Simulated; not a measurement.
# Run, YbSi2Os2

Input file of the program:

```yaml
crystal:
  lattice:
    - [0.067337, 4.14271, 0.06683]
    - [4.163722, 0.067337, 0.043744]
    - [2.064422, 2.026944, -4.811808]
  atoms:
    - { symbol: Yb, position: [0.998585, 0.966222, 0.97258], spin: 1.0 }
    - { symbol: Os, position: [0.654002, 0.253895, 0.561681], spin: 2.0 }
    - { symbol: Os, position: [0.267194, 0.737094, 0.477892], spin: 2.0 }
    - { symbol: Si, position: [0.389575, 0.399903, 0.216904] }
    - { symbol: Si, position: [0.637206, 0.665079, 0.717653] }
kpoints:
  mp_grid: { grid: [5, 5, 4], shift: [0.0, 0.0, 0.5] }
magnetization:
  spin_polarized: true
scf:
  occupations: { method: cold, width: 0.0839 }
  lower_state_search: "off"
  max_iter: 200
hamiltonian:
  pseudopotentials: { kind: paw }
  xc: pbe
basis:
  ecutwfc: 420
  fft_grid_basis: typed
output:
  forces: true
  stress: true
  eigenvalues: true
  bader: true
  populations: true
  elf: true
  write_potential: true
  volumetric_format: npy
  dos:
    e_range: [-12, 8]
    de: 0.05
    projected: { site_lists: { Os: [Os], Si: [Si], Yb: [Yb] } }
checkpoint:
  read: saved_state
```

The saved state is an earlier solution for the same cell, perhaps on another mesh. The state carries no moments; the state need not be the lowest.

Output (shortened):

```
Yb: projections on atomic orbitals take those of the free atom [Kr 4d10] 4f14 5s2 5p6 5d0 6s2, of charge +0.00 (hamiltonian.pseudopotentials.projection_atoms); the dataset's partial waves leave at most 1.5e-4 of an orbital's norm unspanned inside its sphere
Pseudopotentials: kind: paw
Pseudopotential: Yb, paw, valence charge 24, recommended cutoff 420 eV (normal), Yb.paw
Pseudopotential: Os, paw, valence charge 16, recommended cutoff 420 eV (normal), Os.paw
Pseudopotential: Si, paw, valence charge 4, recommended cutoff 420 eV (normal), Si.paw
Functional definition: PBE
  exchange = pbe_x(kappa = kappa, mu = beta*pi^2/3)
  correlation = pbe_c(beta = beta)
Crystal: 5 atoms, lattice volume = 83.900 Å³
Basis set: ecut = 420 eV, 1645 PW (Γ), exchange–correlation on 60×60×80 points (8 copies of the dense FFT grid, shifted against one another)
Bands: 42, of which v1, the nominal top of the filled ones, is band 32 counted from 1 (31 counted from 0)
Symmetry: 1 space group operations
Space group: P1 (ITA 1), of the structure as read, at distance tolerance 4.4e-5 Å
Magnetic group: BNS 1.1 (UNI 1), of the structure as read, at distance tolerance 4.4e-5 Å
k-points: 50 of 100 (time reversal used)
Initial density: read from a saved state, or passed on in memory by an earlier SCF of this step, an earlier step, the calling program or the single point that the run made first
Starting moments: Σ|m| = 5 μB on 3 of 5 sites; this step starts from the density that it was given
Functional: x = pbe(κ = 0.804, μ = 0.2195), c = pbe(β = 0.0667)
SCF iter   1: F=—  Δρ=1.74e-3  dr2=3.31e-3  dr2_m=2.47e-4  M=-0.000 μB ∫|m|=0.003 μB
SCF iter   2: F=—  S|Δr|=    0.00e0  Δρ=2.61e-3  dr2=1.81e-2  dr2_m=1.22e-4  M=-0.000 μB ∫|m|=0.003 μB
SCF iter   3: F=—  S|Δr|=    0.00e0  Δρ=1.43e-3  dr2=4.58e-3  dr2_m=6.07e-5  M=-0.000 μB ∫|m|=0.002 μB
SCF iter   4: F=—  S|Δr|=    0.00e0  Δρ=2.41e-4  dr2=3.42e-5  dr2_m=3.02e-5  M=-0.000 μB ∫|m|=0.002 μB
SCF iter   5: F=—  S|Δr|=    0.00e0  Δρ=2.47e-4  dr2=9.36e-5  dr2_m=1.53e-5  M=-0.000 μB ∫|m|=0.001 μB
SCF iter   6: F=—  S|Δr|=    0.00e0  Δρ=1.41e-4  dr2=3.37e-5  dr2_m=7.60e-6  M=-0.000 μB ∫|m|=0.001 μB
SCF iter   7: F=—  S|Δr|=    0.00e0  Δρ=1.12e-4  dr2=2.60e-5  dr2_m=3.79e-6  M=-0.000 μB ∫|m|=0.001 μB
SCF iter   8: F=—  S|Δr|=    0.00e0  Δρ=5.73e-5  dr2=2.04e-6  dr2_m=1.90e-6  M=-0.000 μB ∫|m|=0.001 μB
SCF iter   9: F=—  S|Δr|=    0.00e0  Δρ=6.68e-5  dr2=1.09e-5  dr2_m=9.52e-7  M=-0.000 μB ∫|m|=0.000 μB
SCF iter  10: F=—  S|Δr|=    0.00e0  Δρ=7.41e-5  dr2=1.37e-5  dr2_m=7.27e-7  M=-0.000 μB ∫|m|=0.000 μB
SCF iter  11: F=—  S|Δr|=    0.00e0  Δρ=3.60e-5  dr2=3.73e-6  dr2_m=4.74e-8  M=-0.000 μB ∫|m|=0.000 μB
SCF iter  12: F=-37836.4777 eV  S|Δr|=    0.00e0  Δρ=5.72e-6  dr2=7.03e-8  dr2_m=3.67e-9  M=0.000 μB ∫|m|=0.000 μB
SCF iter  13: F=-37836.4777 eV  S|Δr|=    0.00e0  Δρ=3.32e-6  dr2=1.90e-8  dr2_m=7.06e-10  M=0.000 μB ∫|m|=0.000 μB
SCF iter  14: F=-37836.4777 eV  S|Δr|=    0.00e0  Δρ=3.19e-6  dr2=3.06e-8  dr2_m=1.83e-10  M=0.000 μB ∫|m|=0.000 μB
SCF iter  15: F=-37836.4777 eV  S|Δr|=    0.00e0  Δρ=6.60e-7  dr2=8.84e-10  dr2_m=5.18e-11  M=0.000 μB ∫|m|=0.000 μB
Magnetization: 0.0000 μB (32.0000 up, 32.0000 down)
Absolute magnetization: 0.0000 μB (∫|ρ↑−ρ↓|, with the PAW one-centre terms)
Spin contamination: 0.0000 ħ² per cell (⟨S²⟩ above its minimum at these occupations)
Per-site moments (μB) at R_I (Å): [(5.554e-6, 1.1599), (-4.619e-7, 0.8987), (-5.812e-7, 0.9501), (-4.581e-8, 0.9501), (-6.849e-8, 0.8987)]
Free energy (F): -37836.4777 eV
Harris-Foulkes:  -37836.4777 eV  (|F-HF|=1.19e-9)
Internal energy: -37836.4860 eV  (E = F + TS)
E sigma→0 (E₀):  -37836.4805 eV
Entropy (-TS):   0.0082 eV (1.643 meV/atom)
Fermi energy:    16.2727 eV
Step filling:    the computed levels leave a gap of 0.0001 eV = 0.0 smearing widths at the electron count; against every level under it full and every level over it empty, smearing changes F+E_penalty+E_count by +0.348 meV and its σ→0 estimate by -2.390 meV
--- Per-component energies (eV) ---
  E_band       = -188.1883
  E_kinetic    = 1583.2473
  E_local      = -8690.0479  (includes V_loc(G=0)·N_el)
  E_nonlocal   = 584.1217
  E_hartree    = 3753.3609
  E_xc         = -815.9935
  E_vxc        = -876.6320  (∫ρ·V_xc dr)
  E_paw        = -26396.0203  (= ΣΔE_a)
  E_vpaw       = -295.6012  (= ΣTr[D̂ρ^β])
  E_aug_tail   = -0.0001  (compensation charges beyond the density's cutoff)
  E_ewald      = -7855.1541
  E_smearing   = 0.0082  (= −TS)
--- Stress (GPa, compression-positive) ---
       19.4734      -4.9855      -5.6828
       -4.9855       5.3938      -6.1082
       -5.6828      -6.1082       8.3796
  P = ⅓ Tr σ = 11.0823 GPa (110.823 kbar)
--- Löwdin populations: 5 sites ---
  site symbol       q [e]    m [muB]
     0     Yb     24.2486     0.0000
     1     Os     15.7185     0.0000
     2     Os     15.6935     0.0000
     3     Si      3.9906     0.0000
     4     Si      3.9520     0.0000
  spilling = 0.0062 (of n_electrons = 64.0000)
--- Bader charges: 5 sites ---
  site symbol  charge [e]  shift [e]    m [muB]
     0     Yb      1.4263     0.0000     0.0000
     1     Os     -1.4373     0.0210     0.0000
     2     Os     -1.2733     0.0228     0.0000
     3     Si      0.2575     0.0128     0.0000
     4     Si      1.0269     0.0309     0.0000
```

Origin: a strained cell with displaced atoms, so it need not be a known compound. Caveats: the k mesh is coarse if the cell is a metal; atoms or cell far from equilibrium; f levels without a U or exact exchange are poorly placed.

Time and hardware: the run behind this (5 atoms in its input) took 3.3 min of wall time on one thread (processor not recorded). The program was a development build.
